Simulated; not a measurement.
Theory: DFT PBE, scalar-relativistic, plane waves, PAW. All cells share a 420 eV cutoff and Γ-centred k meshes spaced at most about 0.3 Å⁻¹ (2π included). No spin polarisation in the final relaxations.

All energies are static (0 K, no zero-point motion). All come from trial cells, and lower structures may exist.

Task: Order these relaxed structures of BeH2 by energy, lowest first, with the energy over the lowest of them.
1. Space group I-42d (No. 122), tetragonal, a = 4.040 Å, c = 6.072 Å. Be has 4 H at 1.43 Å; around H lie 2 Be at 1.43 Å.
2. Space group Fd-3m (No. 227), cubic, a = 6.508 Å. Be has 4 H at 1.41 Å; H is surrounded by 2 Be at 1.41 Å.

Result: 1 (0 meV/atom), 2 (51 meV/atom). Forms: 1 I-42d; 2 beta-cristobalite type, Fd-3m. Counting H atoms around Be (those within 1.25 times the shortest such distance or 1.15 times the sum of covalent radii): cell 1 has Be 4; cell 2 has Be 4.

With hydrogen, zero-point motion can shift such differences by 10 meV/atom or more. Cells relaxed within their symmetry can be saddle points. The I-42d cell of BeH2 came from shaking the Fd-3m one. The part of the Crystallography Open Database at hand lists BeH2 in space group No. 72, which no cell shown has. Some types were kept out of the candidates beforehand, so the set may lack a known form.

Time and hardware: of two of the runs behind this (PBE cell relaxation; inputs of 6 atoms), the shorter took 1.3 s of wall time and the longer 5 s, on 4 threads of Intel Xeon Platinum 8259CL (Skylake/Cascade Lake). Launch command: `dft run input.yaml --threads 4 --pin off --max-ram 8192MiB --backend cpu --events-out ev --progress --plain --runs-dir out`. The hosts were shared, and the program was a development build.
